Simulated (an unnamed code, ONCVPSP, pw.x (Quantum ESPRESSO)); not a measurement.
## From atom to crystal: ONCV potential for Fe (Z = 26)

ONCVPSP 4.0.1.1 (patched build) input, shortened (lines: element, Z, core and valence counts, functional; n l f; lmax; l rc ep ncon nbas qcut; lloc lpopt rc5 dvloc0; l nproj debl; icmod fcfact rcfact), PBE, scalar-relativistic:

```
  Fe 26.00    3    4        4      upf
    1    0    2.00
    2    0    2.00
    2    1    6.00
    3    0    2.00
    3    1    6.00
    3    2    7.00
    4    0    1.00
    3
    0    1.15    0.00    4    7   11.50
    1    1.25    0.00    4    8    8.90
    2    1.50    0.00    4    9    9.90
    3    1.20    0.06    4    7   10.40
    4    5    1.10    0.00
    0    2    2.30
    1    1    0.60
    2    2    3.00
    3    1    2.80
    3    4.00    1.30
```

Crystal test: bcc Fe in pw.x 7.5, no spin, 17³ k-points, Fermi–Dirac smearing 0.01 Ry, cutoffs 125/500 Ry. The lattice is a test structure that the element need not adopt, and mesh and smearing are coarse. Spin polarisation and strong correlation are left out, which matters for this element.

pw.x input:

```
&control
  calculation='scf', prefix='x', pseudo_dir='./', outdir='./tmp', tstress=.true., disk_io='none'
/
&system
  ibrav=0, nat=1, ntyp=1, ecutwfc=125, ecutrho=500, nbnd=16,
  occupations='smearing', smearing='fd', degauss=0.01
/
&electrons
  conv_thr=1e-09, mixing_beta=0.4, electron_maxstep=70
/
ATOMIC_SPECIES
Fe 1.0 Fe.UPF
CELL_PARAMETERS angstrom
  -1.38142994 1.38142994 1.38142994
  1.38142994 -1.38142994 1.38142994
  1.38142994 1.38142994 -1.38142994
ATOMIC_POSITIONS crystal
Fe 0.0000 0.0000 0.0000
K_POINTS automatic
17 17 17 0 0 0
```

```bash
pw.x < Fe.scf.in > Fe.scf.out
```

Question: How does the run end?

Answer: It converges; the pressure is -0.11 GPa against 0.48 GPa from all-electron LAPW.  The log shows:

```
     scf convergence threshold =      1.0E-09
     Exchange-correlation= PBE
     number of k points=   165  Fermi-Dirac smearing, width (Ry)=  0.0100
     iteration #  1     ecut=   125.00 Ry     beta= 0.40
     total energy              =    -248.08196017 Ry
     estimated scf accuracy    <       0.39141812 Ry
     iteration #  2     ecut=   125.00 Ry     beta= 0.40
     total energy              =    -248.17638687 Ry
     estimated scf accuracy    <       0.03567690 Ry
     iteration #  3     ecut=   125.00 Ry     beta= 0.40
     total energy              =    -248.18262031 Ry
     estimated scf accuracy    <       0.00236065 Ry
     iteration #  4     ecut=   125.00 Ry     beta= 0.40
     total energy              =    -248.18287895 Ry
     estimated scf accuracy    <       0.00021082 Ry
     [... 2 iterations left out ...]
     iteration #  7     ecut=   125.00 Ry     beta= 0.40
     total energy              =    -248.18287683 Ry
     estimated scf accuracy    <       0.00000043 Ry
     iteration #  8     ecut=   125.00 Ry     beta= 0.40
     total energy              =    -248.18287688 Ry
     estimated scf accuracy    <       0.00000001 Ry
     iteration #  9     ecut=   125.00 Ry     beta= 0.40
     total energy              =    -248.18287688 Ry
     estimated scf accuracy    <          8.8E-09 Ry
     iteration # 10     ecut=   125.00 Ry     beta= 0.40
     the Fermi energy is    20.4125 ev
!    total energy              =    -248.18287688 Ry
     estimated scf accuracy    <          9.3E-11 Ry
     smearing contrib. (-TS)   =      -0.01362352 Ry
     The total energy is F=E-TS. E is the sum of the following terms:
     one-electron contribution =     -97.29716574 Ry
     hartree contribution      =      59.16045948 Ry
     xc contribution           =     -31.59257203 Ry
     ewald contribution        =    -178.43997507 Ry
     convergence has been achieved in  10 iterations
          total   stress  (Ry/bohr**3)                   (kbar)     P=       -1.09
     Message from routine punch:
     Nothing written, as per user request (disk_io='none')
```

Run time: one of the runs behind this, made with ONCVPSP, took 3.6 s of wall time on one thread of Arm Neoverse V2. Launch command: `oncvpsp.x < Fe.dat > Fe.out`. The host was shared with other jobs.
